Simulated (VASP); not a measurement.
Set up this calculation in VASP 6.6.1, as the native input.

```
Task                   : single point
Functional             : rev-vdW-DF2
Potentials or basis    : VASP PAW PBE potentials, release 64 (Ru_pv, H)
Cutoff                 : 400 eV
k mesh                 : 6 × 6 × 1
Occupations            : methfessel-paxton, width 0.1 eV
Spin                   : no spin polarisation
Further INCAR settings : LREAL = Auto; ALGO = Fast; EDIFF = 1e-07; ISYM = 0
```

The structure of HRu16 lies in POSCAR:

```
HRu16
1.0
    5.4000000000      0.0000000000      0.0000000000
    2.7000000000      4.6765371804      0.0000000000
    0.0000000000      0.0000000000     22.9152000000
Ru H
16 1
Direct
    0.8333000000      0.3333000000      0.1091000000
    0.3333000000      0.3333000000      0.1091000000
    0.8333000000      0.8333000000      0.1091000000
    0.3333000000      0.8333000000      0.1091000000
    0.0000000000      0.0000000000      0.2024000000
    0.5000000000      0.0000000000      0.2024000000
    0.0000000000      0.5000000000      0.2024000000
    0.5000000000      0.5000000000      0.2024000000
    0.8333000000      0.3334000000      0.2952000000
    0.3335000000      0.3334000000      0.2951000000
    0.8334000000      0.8334000000      0.2940000000
    0.3335000000      0.8333000000      0.2952000000
    0.9981000000      0.9980000000      0.3862000000
    0.5042000000      0.9979000000      0.3862000000
    0.9980000000      0.5040000000      0.3862000000
    0.5001000000      0.5000000000      0.3859000000
    0.1668000000      0.1667000000      0.4319000000
```

The cell was built by a generator and needn't be a form met in nature.

The input as run:

INCAR

```
AGGAC    = 0.0          
ALGO     = Fast           # electronic algorithm
EDIFF    = 1E-7           # SCF threshold, eV
ENCUT    = 400            # plane-wave cutoff, eV
GGA      = MK             # functional
ISIF     = 2              # what is computed and relaxed
ISMEAR   = 1              # smearing method
ISYM     = 0            
KPAR     = 4            
LASPH    = True           # aspherical terms in the spheres
LCHARG   = False          # write CHGCAR
LREAL    = Auto         
LUSE_VDW = True         
LWAVE    = False          # write WAVECAR
NELM     = 60             # most SCF steps
PARAM1   = 0.1234       
PARAM2   = 0.711357     
PREC     = Accurate       # precision mode
SIGMA    = 0.1            # smearing width, eV
ZAB_VDW  = -1.8867
```

KPOINTS

```
k-points
0
Gamma
  6 6 1
```

Potentials or basis: VASP PAW PBE potentials, release 64 (Ru_pv, H).

The run is started by

```bash
$ cat potpaw_PBE.64/Ru_pv/POTCAR potpaw_PBE.64/H/POTCAR > POTCAR
$ mpirun -np 4 vasp_std > vasp.out
```

It gave:

```
Largest force          : 0.651 eV/Å
Band gap on the k mesh : none (metal or under the smearing width)
```

Caveat: the PAW data sets were made with another functional, which shifts forces and pressure a little.

Wall time 49 min on 4 MPI ranks on Intel(R) Xeon(R) Platinum 8375C CPU @ 2.90GHz (Ice Lake), with other jobs on the host, peak memory 1.8 GiB a rank.
